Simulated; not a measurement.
These are results of DFT PBE, scalar-relativistic, plane waves, PAW, not measurements. All cells share a 420 eV cutoff and Γ-centred k meshes spaced at most about 0.3 Å⁻¹ (about 0.25 or finer for metals, 2π included). Spin is collinear in cells that carry moments; the others ran without spin or lost their moments.

All energies are static (0 K, no zero-point motion).

Two forms of MgPdC4N4 were relaxed alike.

1. (no moments) Space group Cmmm (No. 65), orthorhombic, a = 7.578 Å, b = 8.175 Å, c = 7.522 Å. Around Mg lie 4 C at 2.21 Å; Pd has 4 N at 1.96 Å; C has 1 N at 1.17 Å and 1 Mg at 2.21 Å; N has 1 C at 1.17 Å and 1 Pd at 1.96 Å.

2. (parallel moments up to 0.8 μB) Space group P-43m (No. 215), cubic, a = 6.086 Å. Around Mg lie 4 N at 2.05 Å; around Pd lie 4 C at 2.05 Å; C has 1 N at 1.17 Å and 1 Pd at 2.05 Å; around N lie 1 C at 1.17 Å and 1 Mg at 2.05 Å.

**Question.** Which form is favoured at zero pressure, and by what margin per atom?

**Answer.** Cell 2 is lower, by 9 meV/atom. Cell 1 has space group Cmmm (No. 65), 23.3 Å³/atom and a gap of 3.44 eV on its mesh; cell 2 has space group P-43m (No. 215), 22.5 Å³/atom and no gap. The shortest distance is 1.17 Å (C–N) in cell 1 and 1.17 Å (C–N) in cell 2. Their magnetic states differ too, which can make part of the margin. Even the lower one lies +0.33 eV/atom against the reference forms of the elements (uncorrected), so neither is stable at this level. Both come from invented guesses.

For metals, differences of a few meV/atom aren't resolved. No dispersion correction is applied, so the spacing and binding between layers, chains or molecules are poorly described (Cmmm), and this can change margins and order among such cells. Kohn–Sham gaps at this level usually fall short of measured ones. Another magnetic order may lie lower. Cells relaxed within their symmetry can be saddle points.
